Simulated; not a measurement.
Theory: DFT PBE, scalar-relativistic, plane waves, PAW. All cells share a 420 eV cutoff and Γ-centred k meshes spaced at most about 0.3 Å⁻¹ (about 0.25 or finer for metals, 2π included). No spin polarisation.

All energies are static (0 K, no zero-point motion).

Problem. Order these relaxed structures of NbSnS₄ by energy, lowest first, with the energy over the lowest of them.
A.

```cif
data_structure
_symmetry_space_group_name_H-M 'P4/mmm'
_symmetry_Int_Tables_number 123
_cell_length_a 6.4244
_cell_length_b 6.4244
_cell_length_c 3.8067
_cell_angle_alpha 90.000
_cell_angle_beta 90.000
_cell_angle_gamma 90.000
_cell_volume 157.11
loop_
_atom_site_label
_atom_site_type_symbol
_atom_site_symmetry_multiplicity
_atom_site_Wyckoff_symbol
_atom_site_fract_x
_atom_site_fract_y
_atom_site_fract_z
_atom_site_occupancy
Nb1 Nb 1 b 0.00000 0.00000 0.50000 1
Sn1 Sn 1 c 0.50000 0.50000 0.00000 1
S1 S 4 k 0.74131 0.74131 0.50000 1
```

B.

```cif
data_structure
_symmetry_space_group_name_H-M 'P4/mmm'
_symmetry_Int_Tables_number 123
_cell_length_a 4.3395
_cell_length_b 4.3395
_cell_length_c 6.4812
_cell_angle_alpha 90.000
_cell_angle_beta 90.000
_cell_angle_gamma 90.000
_cell_volume 122.05
loop_
_atom_site_label
_atom_site_type_symbol
_atom_site_symmetry_multiplicity
_atom_site_Wyckoff_symbol
_atom_site_fract_x
_atom_site_fract_y
_atom_site_fract_z
_atom_site_occupancy
Nb1 Nb 1 d 0.50000 0.50000 0.50000 1
Sn1 Sn 1 a 0.00000 0.00000 0.00000 1
S1 S 4 i 0.50000 0.00000 0.72534 1
```

Solution. B (0 meV/atom), A (343 meV/atom). Forms: B P4/mmm; A P4/mmm. Counting S atoms around Nb and Sn (those within 1.25 times the shortest such distance or 1.15 times the sum of covalent radii, 1.27 where that leaves under three; the shortest distance is added where it exceeds 1.18 times the sum of covalent radii): B has Nb 8, Sn 8; A has Nb 4, Sn 8 from 2.9 Å. Both come from invented guesses. The lowest form computed isn't among them: it has Nb and Sn ordered on fluorite sites, space group R-3m (No. 166), 21.5 Å³/atom and lies 124 meV/atom below the best shown.

In P4/mmm at 20.3 Å³/atom, P4/mmm at 26.2 Å³/atom an odd number of electrons in the primitive cell allows no gap without spin; a larger cell or a magnetic state could open one. A magnetic state wasn't ruled out in cells without spin, among them P4/mmm at 20.3 Å³/atom, P4/mmm at 26.2 Å³/atom. Cells relaxed within their symmetry can be saddle points. Some types were kept out of the candidates beforehand, so the set may lack a known form.
